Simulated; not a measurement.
## Bi started on an O site next to an O vacancy in α-quartz SiO2, 71 atoms, charge −1

All numbers come from an electronic-structure code (PAW, plane waves, no spin–orbit coupling) at the single k point (¼, ¼, ¼) without its symmetry partners. The atoms were relaxed with PBEsol in a fixed cell; other functionals are single points on those atoms unless said otherwise. The valence top and gap of the host come from its small cell on a dense mesh, with the band extrema sought between the mesh points, lined up by the mean potential, PBEsol gap 5.72 eV, HSE06 gap 7.67 eV. The charge correction uses an assumed dielectric constant of 4.5.

Relaxed structure:

```xyz
71
Lattice="9.9016 0.0000 0.0000 -4.9508 8.5751 0.0000 0.0000 0.0000 10.8859" Properties=species:S:1:pos:R:3 pbc="T T T"
Si   -2.5679    8.4625    1.7575
Si   -2.6302    8.5218    7.3585
Si    0.0340    4.3318    1.8419
Si   -0.1703    3.9931    7.1272
Si    7.2238    0.1059    1.7781
Si    7.3281    0.0603    7.3270
Si    4.8368    4.2126    1.7293
Si    4.7119    4.3283    7.1664
Si   -1.1602    2.0385    3.6990
Si   -1.1457    2.0270    9.1843
Si    6.2387    6.2639    3.5739
Si    6.1689    6.1950    9.1485
Si    3.8711    1.9049    3.4979
Si    3.8526    2.0505    9.0300
Si    1.2922    6.5578    3.6495
Si    1.2869    6.1705    8.9007
Si    1.3942    2.2173    0.0211
Si    0.9186    2.2932    5.8442
Si   -1.1932    6.4144   10.8256
Si   -1.2293    6.4355    5.4294
Si    6.3078    2.3816   10.8497
Si    6.2045    2.2460    5.4312
Si    3.6402    6.4289    0.0229
Si    3.8681    6.8001    5.4770
O     1.4344    1.0488    1.1418
O     1.2374    1.0200    6.8483
O    -1.0193    5.3270    1.1219
O    -1.0723    5.1676    6.4182
O     6.2868    1.2218    1.0879
O     6.3740    1.1835    6.6587
O     3.7447    5.2829    1.1763
O     3.9604    5.7068    6.6800
O     3.3169    0.4564    2.9487
O     3.4236    0.6486    8.3348
O     0.9672    5.2334    2.7913
O     0.8803    4.8091    8.1201
O     8.2835    0.7679    2.8031
O     8.1514    0.6412    8.6003
O     5.6289    4.8758    2.9896
O     5.7031    4.8826    8.3537
O     2.8595    2.4114   10.2599
O     0.2248    6.8205    4.8307
O     0.1697    6.6361    9.9845
O     7.5976    2.6025    4.6949
O     7.8590    2.5282   10.4279
O     5.3072    6.8879    4.7445
O     5.1064    6.6839   10.2789
O     0.0389    1.5433    4.6469
O     0.3611    1.7874    9.7291
O    -2.1978    5.9934    4.2015
O    -2.3199    5.8342    9.8367
O     5.2847    1.5562    4.2836
O     5.3627    1.9020    9.6186
O     2.7788    6.5663    4.2953
O     2.6595    5.9108    9.7253
O    -0.7927    3.2390    2.6796
O    -1.2385    3.1974    8.0810
O    -3.5523    7.3123    2.3423
O    -3.5201    7.4480    8.1623
O     4.2077    2.7823    2.1265
O     3.7798    3.2644    7.9708
O     1.2222    7.7571    2.5728
O     1.4800    7.3811    7.8300
O     0.9425    3.6125    0.7043
O    -1.6410    7.8427    0.5712
O    -1.8184    7.7425    6.1838
O     5.8705    3.8423    0.5239
O     5.7300    3.6541    6.0845
O     3.0910    7.8085    0.6750
O     3.4598    8.1836    6.2070
Bi    2.6939    3.6343    4.8494
```

Chemical potentials μ are those of reference phases of the elements at zero temperature by the same functional (the usual solids, diamond for C, grey Sn, and the molecules H2, N2, O2, F2, Cl2, Br2 and S8).

```
functional  E(defect) − E(host) − Σ nμ + q·E_VBM (eV)  monopole (eV)  alignment (eV)  formation energy at E_F = VBM (eV)  moment (μB)             wall time, shared host
    PBEsol                                      17.57           0.47           -0.33                               17.71  0 (no spin)  23 s on NVIDIA GB300 (relaxation)
     HSE06                                      19.56           0.47           -0.34                               19.69  0 (no spin)               24 s on NVIDIA GB300
```

HSE06 one-electron levels near the gap (the ten most localised at most), from the host's valence top, not corrected for the charge's images:

```tsv
level (eV)	spin	filling	atoms sharing it	element of the atom with most weight
2.65	both	2.00	5.9	Bi
3.18	both	2.00	5.0	Bi
4.72	both	2.00	3.5	Bi
```

All elements are taken at their own reference at once; growth conditions shift these energies, within the limits that competing phases set.

One k point and a cell of this size can leave errors of several tenths of an eV in such numbers.
